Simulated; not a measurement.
# LaC$_{2}$: single point, PBE (computed with an electronic-structure code, plane waves, PAW)

Run with:

```bash
dft run input.yaml --threads 4 --pin off --max-ram 6144MiB --backend cpu --events-out ev --progress --plain --runs-dir out
```

The input:

```yaml
crystal:
  lattice:
    - [-1.9791042372, 1.9791042372, 3.245934456]
    - [1.9791042372, -1.9791042372, 3.245934456]
    - [1.9791042372, 1.9791042372, -3.245934456]
  atoms:
    - { symbol: La, position: [0.0, 0.0, 0.0] }
    - { symbol: C, position: [0.406, 0.406, 0.0] }
    - { symbol: C, position: [0.594, 0.594, 0.0] }
basis:
  ecutwfc: 420
  ecutrho_ratio: 4
kpoints:
  mp_grid: { grid: [8, 8, 8] }
hamiltonian:
  xc: pbe
scf:
  occupations: { method: gaussian, width: 0.05 }
output:
  forces: true
  stress: true
  eigenvalues: true
```

Task: What does this run give?

Result: gap on the mesh zero (metallic on this mesh); pressure 7.6 GPa; diagonal stress 0.0, 0.0, 22.9 GPa.

Output (shortened):

```
Engine: dft, x86_64-unknown-linux-gnu
Crystal: 3 atoms, lattice volume = 50.855 Å³
Basis set: ecut = 420 eV, 991 PW (Γ), exchange–correlation on 60×60×60 points (8 copies of the dense FFT grid, shifted against one another)
Bands: 14, of which v1, the nominal top of the filled ones, is band 10 counted from 1 (9 counted from 0)
Symmetry: 16 space group operations
Space group: I4/mmm (ITA 139), of the structure as read, at distance tolerance 3.7e-5 Å
k-points: 59 of 512
Initial wavefunctions: pseudopotential atomic-orbital guess
Functional: x = pbe(κ = 0.804, μ = 0.2195149727645171), c = pbe(β = 0.06672455060314922)
[…]
SCF iter   4: F=—  HF=-6752.281045 eV  |F-HF|=—  |Δ(HF+E_count)|=   2.30e-5  Δρ=1.13e-4  dr2=7.71e-6  ethr=1.07e-6  ⟨swp⟩=2.4  Hψ=1265  notcnv=0  defer=25
SCF iter   5: F=—  HF=-6752.281045 eV  |F-HF|=—  |Δ(HF+E_count)|=   2.57e-7  Δρ=3.05e-5  dr2=6.16e-7  ethr=4.06e-8  ⟨swp⟩=2.6  Hψ=1359  notcnv=0  defer=25
SCF iter   6: F=-6752.281046 eV  HF=-6752.281046 eV  |F-HF|=1.20e-8  |Δ(HF+E_count)|=   2.57e-7  Δρ=7.35e-6  dr2=3.37e-8  ethr=5.26e-10  ⟨swp⟩=7.4  Hψ=4246  notcnv=0
SCF 1 converged in 6 iterations: F = -6752.281046 eV  dr2 = 3.37e-8
  greatest PAW one-centre occupation: 0.972 electrons in one spin orbital (limit 2), on the La atom at site 0 (counted from 0), in its partial waves of l = 0
SCF converged after 6 iterations
Free energy (F): -6752.281046 eV
Harris-Foulkes:  -6752.281046 eV  (|F-HF|=1.20e-8)
Internal energy: -6752.279345 eV  (E = F + TS)
E sigma→0 (E₀):  -6752.280195 eV
Entropy (-TS):   -0.001701 eV (-0.567 meV/atom)
Fermi energy:    10.545712 eV
--- Forces (eV/Å), atoms counted from 1 ---
  atom   1  La     0.00000000     0.00000000     0.00000000
  atom   2  C      0.00000000    -0.00000000    -5.47039936
  atom   3  C      0.00000000    -0.00000000     5.47039936
--- Stress (GPa, compression-positive) ---
       -0.049273       0.000000       0.000000
        0.000000      -0.049273      -0.000000
        0.000000      -0.000000      22.862952
  P = ⅓ Tr σ = 7.5881 GPa (75.881 kbar)
```

Time: 1.6 s on 4 threads of AMD EPYC 7R43 64-Core Processor (Zen 3) (shared host), peak memory 0.41 GiB.

Caveats: spin–orbit coupling is left out; the atoms feel forces of over 1 eV/Å; the run has a pressure over 8 GPa or diagonal stresses over 5 GPa apart.
